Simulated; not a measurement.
# 2H-WS2 on ZrC(111): work function and capacitance

How does 2H-WS2 on ZrC(111) act as a gate dielectric or work-function layer?

Program: an electronic-structure code. Level of theory: plane-wave DFT, LDA, built-in PAW, in the first sound run; inputs show where later runs differ. Results are calculated unless marked as measured.

Most raw output is cut from this account.

### 1. Set-up

The cell holds 7 atoms: 4 Zr and 3 C. Cell: a = 3.180 Å, b = 3.180 Å, c = 26.433 Å, α = 90.0°, β = 90.0°, γ = 120.0°. Vacuum lies along c.

### 2. The bare metal

The metal alone, strained to the film's lattice, gives the work function from which the change is counted. The dipole correction removes the false field that a one-sided slab makes across the periodic vacuum, so each face gets a flat vacuum level of its own.

The input, input.yaml:

```yaml
crystal:
  lattice:
    - [3.18, 0.0, 0.0]
    - [-1.59, 2.753960784, 0.0]
    - [0.0, 0.0, 26.4330189692]
  atoms:
    - { symbol: Zr, position: [0.66666667, 0.33333333, 0.3404832422] }
    - { symbol: C, position: [0.0, 0.0, 0.3936554948] }
    - { symbol: Zr, position: [0.33333333, 0.66666667, 0.4468277474] }
    - { symbol: C, position: [0.66666667, 0.33333333, 0.5] }
    - { symbol: Zr, position: [0.0, 0.0, 0.5531722526] }
    - { symbol: C, position: [0.33333333, 0.66666667, 0.6063445052] }
    - { symbol: Zr, position: [0.66666667, 0.33333333, 0.6595167578] }
kpoints:
  mp_grid: { grid: [12, 12, 1] }
hamiltonian:
  xc: lda
scf:
  occupations: { method: fermi_dirac, width: 0.1 }
  convergence: { dr2_threshold: 1.0e-09 }
efield:
  axis: 3
  dipole_correction: true
  ramp_position: 0.97
  ramp_width: 0.06
relax:
  f_tol: 0.01
  max_steps: 90
  constraints: [{ sites: [0, 1, 2] }]
output:
  write_potential: true
  write_density: true
  volumetric_format: npy
```

Launch:

```sh
$ dft run input.yaml --threads 4 --pin off --max-ram 12288MiB --backend cpu --events-out ev --progress --plain --runs-dir out
```

Elapsed: 26 s, on 4 threads of Arm Neoverse V1, shared host; peak memory 0.58 GiB.

Relaxation path:

```
step  energy less that of the first step (eV)  largest force component (eV/Å)
   1                                   0.0000                          2.2669
   2                                  -0.2702                          1.2939
   3                                  -0.3225                          0.5798
   4                                  -0.3507                          0.0669
   5                                  -0.3510                          0.0115
   6                                  -0.3510                          0.0001
```

Forces are held to the 6 operations that the run works with; a distortion that breaks them can't arise in this run.

The atoms that moved most (Å):

```
atom     dx     dy      dz  length
 Zr7  0.000  0.000  -0.314   0.314
 Zr5  0.000  0.000  -0.147   0.147
  C6  0.000  0.000  -0.073   0.073
  C4  0.000  0.000  -0.054   0.054
```

Final coordinates:

```cif
data_structure
_symmetry_space_group_name_H-M 'P 1'
_symmetry_Int_Tables_number 1
_cell_length_a 3.1800
_cell_length_b 3.1800
_cell_length_c 26.4330
_cell_angle_alpha 90.000
_cell_angle_beta 90.000
_cell_angle_gamma 120.000
_cell_volume 231.49
loop_
_atom_site_label
_atom_site_type_symbol
_atom_site_fract_x
_atom_site_fract_y
_atom_site_fract_z
_atom_site_occupancy
Zr1 Zr 0.66667 0.33333 0.34048 1
C2 C 0.00000 0.00000 0.39366 1
Zr3 Zr 0.33333 0.66667 0.44683 1
C4 C 0.66667 0.33333 0.49797 1
Zr5 Zr 0.00000 0.00000 0.54762 1
C6 C 0.33333 0.66667 0.60357 1
Zr7 Zr 0.66667 0.33333 0.64764 1
```

This step gave:

```
energy at zero smearing        : -17042.1101 eV
work function, upper face      : 4.630 eV
work function, lower face      : 4.493 eV
dipole along the normal        : -0.006649 e·Å
step between the vacuum levels : 0.1374 eV
```

Running mean over 2.811 and then 6.476 Å of the planar mean; the ramp of the sawtooth is left out. The electron's electrostatic potential energy less the Fermi level by z:

```
z (Å)  electron's electrostatic potential energy less the Fermi level (eV)
    4                                                                 4.17
    5                                                                 2.97
    6                                                                 1.00
    7                                                                -1.25
    8                                                                -3.48
    9                                                                -5.72
   10                                                                -7.95
   11                                                                -9.58
   12                                                                -10.2
   13                                                                -10.4
   14                                                                -10.5
   15                                                                -10.1
   16                                                                -8.60
   17                                                                -6.36
   18                                                                -4.09
   19                                                                -1.70
   20                                                                0.724
   21                                                                 2.86
   22                                                                 4.21
   23                                                                 4.56
```

The relaxation took 6 steps and lowered the energy by 0.35 eV; the largest force on the free atoms ends at 1.2e-4 eV/Å.

The work function of the upper face is 4.63 eV.

### 3. Film on the metal, relaxed, 10 atoms, units 1

System of this step: 1 unit of 2H-WS2 on ZrC(111). The cell holds 10 atoms: 4 Zr, 3 C, 2 S and 1 W. Cell: a = 3.180 Å, b = 3.180 Å, c = 33.009 Å, α = 90.0°, β = 90.0°, γ = 120.0°. Regions: metal, 7 atoms (4 Zr and 3 C); film, 3 atoms (2 S and 1 W). Vacuum lies along c.

The structure is relaxed first, because levels and dipoles at a surface follow the positions of the outer atoms.

input.yaml, the sections that differ from step 2:

```yaml
crystal:
  lattice:
    - [3.18, 0.0, 0.0]
    - [-1.59, 2.753960784, 0.0]
    - [0.0, 0.0, 33.0086392016]
  atoms:
    - { symbol: Zr, position: [0.66666667, 0.33333333, 0.2726558931] }
    - { symbol: C, position: [0.0, 0.0, 0.3152357508] }
    - { symbol: Zr, position: [0.33333333, 0.66666667, 0.3578156085] }
    - { symbol: C, position: [0.66666667, 0.33333333, 0.4003954663] }
    - { symbol: Zr, position: [0.0, 0.0, 0.442975324] }
    - { symbol: C, position: [0.33333333, 0.66666667, 0.4855551818] }
    - { symbol: Zr, position: [0.66666667, 0.33333333, 0.5281350395] }
    - { symbol: S, position: [3.3e-09, 0.9999999967, 0.6220498471] }
    - { symbol: W, position: [0.6666666733, 0.3333333267, 0.674696977] }
    - { symbol: S, position: [3.3e-09, 0.9999999967, 0.7273441069] }
# kpoints, hamiltonian, scf, efield, relax, output: as in step 2
```

Wall time 1.8 min (4 threads); peak memory 0.76 GiB; 7 min of CPU time.

The steps of the relaxation:

```
step  energy less that of the first step (eV)  largest force component (eV/Å)
   1                                   0.0000                          2.9439
   2                                  -0.6461                          0.8139
   3                                  -0.7835                          0.3466
   4                                  -0.8796                          0.2896
   5                                  -1.0027                          0.4512
   6                                  -1.1716                          0.5728
   7                                  -1.3826                          0.6092
   8                                  -1.5983                          0.6187
   9                                  -1.7613                          0.4579
  10                                  -1.8669                          0.1706
  11                                  -1.8904                          0.0428
  12                                  -1.8908                          0.0062
```

The run keeps the 6 symmetry operations that it works with, so distortions that break them were not tested.

The atoms that moved most (Å):

```
atom     dx     dy      dz  length
 S10  0.000  0.000  -1.807   1.807
  W9  0.000  0.000  -1.604   1.604
  S8  0.000  0.000  -1.467   1.467
 Zr7  0.000  0.000  -0.265   0.265
 Zr5  0.000  0.000  -0.118   0.118
  C6  0.000  0.000  -0.116   0.116
  C4  0.000  0.000  -0.054   0.054
```

This step gave:

```yaml
energy_at_zero_smearing: -28915.0001 eV
work_function_upper_face: 4.485 eV
dipole_along_the_normal: -4.30e-4 e·Å
```

Running mean over 2.811 and then 6.476 Å of the planar mean; the ramp of the sawtooth is left out. Table of electron's electrostatic potential energy less the Fermi level by z:

```
z (Å)  electron's electrostatic potential energy less the Fermi level (eV)
  3.5                                                                 4.35
  4.0                                                                 4.15
  4.5                                                                 3.69
  5.0                                                                 2.95
  5.5                                                                 2.04
  6.0                                                                0.997
  6.5                                                               -0.124
  7.0                                                                -1.25
  7.5                                                                -2.37
  8.0                                                                -3.48
  8.5                                                                -4.59
  9.0                                                                -5.71
  9.5                                                                -6.82
 10.0                                                                -7.91
 10.5                                                                -8.86
 11.0                                                                -9.54
 11.5                                                                -9.92
 12.0                                                                -10.2
 12.5                                                                -10.3
 13.0                                                                -10.4
 13.5                                                                -10.5
 14.0                                                                -10.5
 14.5                                                                -10.6
 15.0                                                                -10.6
 15.5                                                                -10.6
 16.0                                                                -10.5
 16.5                                                                -10.5
 17.0                                                                -10.7
 17.5                                                                -10.8
 18.0                                                                -10.9
 18.5                                                                -11.0
 19.0                                                                -10.8
 19.5                                                                -10.3
 20.0                                                                -9.60
 20.5                                                                -8.74
 21.0                                                                -7.70
 21.5                                                                -6.54
 22.0                                                                -5.45
 22.5                                                                -4.39
 23.0                                                                -3.21
 23.5                                                                -1.92
 24.0                                                               -0.637
 24.5                                                                0.642
 25.0                                                                 1.86
 25.5                                                                 2.84
 26.0                                                                 3.54
 26.5                                                                 4.02
 27.0                                                                 4.32
 27.5                                                                 4.45
 28.0                                                                 4.48
 28.5                                                                 4.48
 29.0                                                                 4.48
 29.5                                                                 4.48
```

The relaxation took 12 steps and lowered the energy by 1.9 eV; the largest force on the free atoms ends at 0.0062 eV/Å.

The work function is now 4.49 eV, -0.14 eV from the bare metal.

### 4. Single point, 10 atoms, units 1, field 0.1 V/Å

A sawtooth potential applies the field, turning back in the middle of the vacuum. With the dipole correction the typed value is the field outside the slab. The induced dipole is small, so the SCF threshold is tight.

The input, input.yaml:

```yaml
crystal:
  lattice:
    - [3.18, 0.0, 0.0]
    - [-1.59, 2.753960784, 0.0]
    - [0.0, 0.0, 33.0086392016]
  atoms:
    - { symbol: Zr, position: [0.6666666667, 0.3333333333, 0.2726558931] }
    - { symbol: C, position: [0.0, 0.0, 0.3152357508] }
    - { symbol: Zr, position: [0.3333333333, 0.6666666667, 0.3578156085] }
    - { symbol: C, position: [0.6666666667, 0.3333333333, 0.3987521316] }
    - { symbol: Zr, position: [0.0, 0.0, 0.4394064967] }
    - { symbol: C, position: [0.3333333333, 0.6666666667, 0.4820426382] }
    - { symbol: Zr, position: [0.6666666667, 0.3333333333, 0.5201119213] }
    - { symbol: S, position: [0.0, 1.0, 0.5775948406] }
    - { symbol: W, position: [0.6666666667, 0.3333333333, 0.6261138393] }
    - { symbol: S, position: [0.0, 1.0, 0.6725949459] }
kpoints:
  mp_grid: { grid: [12, 12, 1] }
hamiltonian:
  xc: lda
scf:
  occupations: { method: fermi_dirac, width: 0.1 }
  convergence: { dr2_threshold: 1.0e-10 }
efield:
  axis: 3
  dipole_correction: true
  ramp_position: 0.9074
  ramp_width: 0.1093
  amplitude: 0.1
output:
  write_potential: true
  write_density: true
  volumetric_format: npy
```

It took 18 s on 4 threads; peak memory 0.81 GiB; 72 s of CPU time.

Numbers from this step:

- energy at zero smearing: -28915.0043 eV
- dipole along the normal: 0.07979 e·Å

The dipole is 0.0798 e·Å.

### 5. Single point, 10 atoms, units 1, field -0.1 V/Å

input.yaml: that of step 4 with these lines changed.

```diff
@@ -28,3 +28,3 @@
   ramp_width: 0.1093
-  amplitude: 0.1
+  amplitude: -0.1
 output:
```

Elapsed: 18 s, on 4 threads; peak memory 0.81 GiB; 71 s of CPU time.

Numbers from this step:

```yaml
energy_at_zero_smearing: -28915.0040 eV
dipole_along_the_normal: -0.08057 e·Å
```

The dipole is -0.0806 e·Å.

[end of part 1 of 3]

[Logs are printed without paths, hosts, clocks, repeated set-up lines and the standing remarks that a program may print on its own settings, such as how far it seeks lower states.]

[Hosts, paths, dates, database ids (printed as entryN), source tags and the programs' standing remarks are cut or masked in the printed files.]

[Maps of the electrostatic potential energy from the program leave out the sawtooth potential of an applied field or a dipole correction, so their vacuum need not be flat; planar profiles and work functions include it.]
